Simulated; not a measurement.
Method: DFT PBE, scalar-relativistic, plane waves, PAW. Settings: cutoff 420 eV, Γ-centred meshes spaced at most about 0.3 Å⁻¹, and about 0.25 Å⁻¹ or finer for metals (2π included), Gaussian smearing. No spin polarisation.

These are static total energies at zero pressure.

Question: Order these relaxed structures of Ir3Rh2 by energy, lowest first, with the energy over the lowest of them.
A.

```cif
data_structure
_symmetry_space_group_name_H-M 'P6_3/mmc'
_symmetry_Int_Tables_number 194
_cell_length_a 2.7400
_cell_length_b 2.7400
_cell_length_c 22.1165
_cell_angle_alpha 90.000
_cell_angle_beta 90.000
_cell_angle_gamma 120.000
_cell_volume 143.79
loop_
_atom_site_label
_atom_site_type_symbol
_atom_site_symmetry_multiplicity
_atom_site_Wyckoff_symbol
_atom_site_fract_x
_atom_site_fract_y
_atom_site_fract_z
_atom_site_occupancy
Ir1 Ir 2 d 0.33333 0.66667 0.75000 1
Ir2 Ir 4 f 0.33333 0.66667 0.14955 1
Rh1 Rh 4 f 0.33333 0.66667 0.94997 1
```

B.

```cif
data_structure
_symmetry_space_group_name_H-M 'I4/mmm'
_symmetry_Int_Tables_number 139
_cell_length_a 2.7261
_cell_length_b 2.7261
_cell_length_c 19.2652
_cell_angle_alpha 90.000
_cell_angle_beta 90.000
_cell_angle_gamma 90.000
_cell_volume 143.17
loop_
_atom_site_label
_atom_site_type_symbol
_atom_site_symmetry_multiplicity
_atom_site_Wyckoff_symbol
_atom_site_fract_x
_atom_site_fract_y
_atom_site_fract_z
_atom_site_occupancy
Ir1 Ir 4 e 0.50000 0.50000 0.39974 1
Ir2 Ir 2 b 0.50000 0.50000 0.00000 1
Rh1 Rh 4 e 0.00000 0.00000 0.30040 1
```

Answer: B (0 meV/atom), A (58 meV/atom). Forms: B I4/mmm; A P6_3/mmc. Counting all near atoms (those within 1.25 times the shortest distance at each site): B has Ir 12, Rh 12; A has Ir 12, Rh 12. Both come from invented guesses. Shaken at random and relaxed again, A came back. The lowest form computed isn't among them: it has Ir and Rh ordered on fcc sites, space group R-3m (No. 166), 14.3 Å³/atom and lies 8 meV/atom below the best shown.

Spin–orbit coupling, which can matter for Ir, is left out. Cells without such a test can be saddle points. Some structure types and database cells were kept out of the candidates from the start, so a known form may be missing.
